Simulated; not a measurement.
input.yaml

```yaml
crystal:
  lattice:
    - [2.5097260323, 0.0, 0.0]
    - [-1.2548630162, 2.1734865005, 0.0]
    - [0.0, 0.0, 9.7815556362]
  atoms:
    - { symbol: C, position: [1.0, 1.0, 0.25] }
    - { symbol: C, position: [0.0, 0.0, 0.75] }
    - { symbol: C, position: [0.3333333333, 0.6666666667, 0.25] }
    - { symbol: C, position: [0.6666666667, 0.3333333333, 0.75] }
hamiltonian:
  xc: rpbe
  pseudopotentials:
    kind: paw
    paw:
      C: "pseudopotentials/C.paw"
basis:
  ecutwfc: 420
  fft_grid_basis: typed
kpoints:
  mp_grid: { grid: [14, 14, 3], shift: [0, 0, 0] }
magnetization:
  spin_polarized: false
scf:
  occupations: { method: fermi_dirac, width: 0.05 }
output:
  stress: true
```

and its output:

```
Engine: dft, aarch64-unknown-linux-gnu
Pseudopotentials: kind: paw
Pseudopotential: C, paw, valence charge 4, recommended cutoff 420 eV (normal) 
Functional definition: RPBE
  parameter kappa = 0.804
  parameter beta = 0.06672455060314922
  exchange = rpbe_x(kappa = kappa, mu = beta*pi^2/3)
  correlation = pbe_c(beta = beta)
Crystal: 4 atoms, lattice volume = 53.357 Å³
Basis set: ecut = 420 eV, 1035 PW (Γ)
Bands: 12, of which v1, the nominal top of the filled ones, is band 8 counted from 1 (7 counted from 0)
Symmetry: 24 space group operations
Space group: P63/mmc (ITA 194), of the structure as read, at distance tolerance 3.8e-5 Å
k-points: 48 of 588
Non-local potential: C, projectors of the file, l = 0: 2, l = 1: 2, l = 2: 1
PAW form: soft (Blöchl's): semilocal exchange-correlation on the pseudo side does not see the compensation charge
PAW frozen core: C, regenerated for the run's functional, and the local potential with it (the file was generated under x = pbe(κ = 0.804, μ = 0.2195149727645171), c = pbe(β = 0.06672455060314922))
PAW one-centre angular grid: C, 110 points (default); XC on 64 Gauss nodes
Initial density: superposition of atomic densities (neutral atoms: chi_scale 0, normalization atom), corrected by the library's trained network
Initial wavefunctions: pseudopotential atomic-orbital guess
Functional: x = rpbe, c = pbe(β = 0.06672455060314922)
SCF iter   1: F=—  HF=-1008.983727 eV  |F-HF|=—  |Δ(HF+E_count)|=         —  Δρ=4.43e-3  dr2=8.86e-3  ethr=1.77e-3  ⟨swp⟩=6.1  Hψ=3534  notcnv=0
SCF iter   2: F=—  HF=-1008.984800 eV  |F-HF|=—  |Δ(HF+E_count)|=   1.07e-3  Δρ=2.20e-3  dr2=1.22e-3  ethr=5.54e-5  ⟨swp⟩=2.3  Hψ=1326  notcnv=0
SCF iter   3: F=—  HF=-1008.984593 eV  |F-HF|=—  |Δ(HF+E_count)|=   2.06e-4  Δρ=3.97e-4  dr2=2.52e-5  ethr=7.65e-6  ⟨swp⟩=2.7  Hψ=1092  notcnv=0
SCF iter   4: F=—  HF=-1008.984570 eV  |F-HF|=—  |Δ(HF+E_count)|=   2.36e-5  Δρ=5.61e-5  dr2=1.23e-6  ethr=1.57e-7  ⟨swp⟩=2.0  Hψ=1053  notcnv=0
SCF iter   5: F=—  HF=-1008.984570 eV  |F-HF|=—  |Δ(HF+E_count)|=   4.60e-7  Δρ=4.69e-5  dr2=1.03e-6  ethr=7.71e-9  ⟨swp⟩=2.0  Hψ=960  notcnv=0
SCF iter   6: F=—  HF=-1008.984570 eV  |F-HF|=—  |Δ(HF+E_count)|=   1.77e-7  Δρ=1.97e-5  dr2=1.81e-7  ethr=6.47e-9  ⟨swp⟩=2.1  Hψ=851  notcnv=0
SCF iter   7: F=-1008.984570 eV  HF=-1008.984570 eV  |F-HF|=4.80e-9  |Δ(HF+E_count)|=   3.67e-8  Δρ=4.02e-6  dr2=7.14e-9  ethr=6.25e-10  ⟨swp⟩=4.0  Hψ=1921  notcnv=0
SCF 1 converged in 7 iterations: F = -1008.984570 eV  dr2 = 7.14e-9
SCF converged after 7 iterations
Free energy (F): -1008.984570 eV
Harris-Foulkes:  -1008.984570 eV  (|F-HF|=4.80e-9)
Internal energy: -1008.984569 eV  (E = F + TS)
E sigma→0 (E₀):  -1008.984569 eV
Entropy (-TS):   -0.000001 eV (-0.000 meV/atom)
Fermi energy:    3.265784 eV
--- Per-component energies (eV) ---
  E_band       = -91.311256
  E_kinetic    = 356.988894
  E_local      = -1082.034743  (includes V_loc(G=0)·N_el)
  E_nonlocal   = 105.281864
  E_hartree    = 394.501981
  E_xc         = -190.957163
  E_vxc        = -235.830430  (∫ρ·V_xc dr)
  E_paw        = -401.239864  (= ΣΔE_a)
  E_vpaw       = -24.721031  (= ΣTr[D̂ρ^β])
  E_aug_tail   = 0.000025  (compensation charges beyond the density's cutoff)
  E_ewald      = -191.466307
  E_core_change = -0.059258  (= ΣΔE_core)
  E_smearing   = -0.000001  (= −TS)
  E_closure    = -0.000000  (closes the sum)
  Σ components = -1008.984570   (vs F -1008.984570, Δ=0.00e0)
--- Stress (GPa, compression-positive) ---
      -10.253978      -0.000000       0.000000
       -0.000000     -10.253978       0.000000
        0.000000       0.000000       0.009472
  P = ⅓ Tr σ = -6.8328 GPa (-68.328 kbar)
```

The RPBE equation of state behind this (4 atoms in its input) took 2.3 s on 4 threads (processor not recorded). The program was a development build.
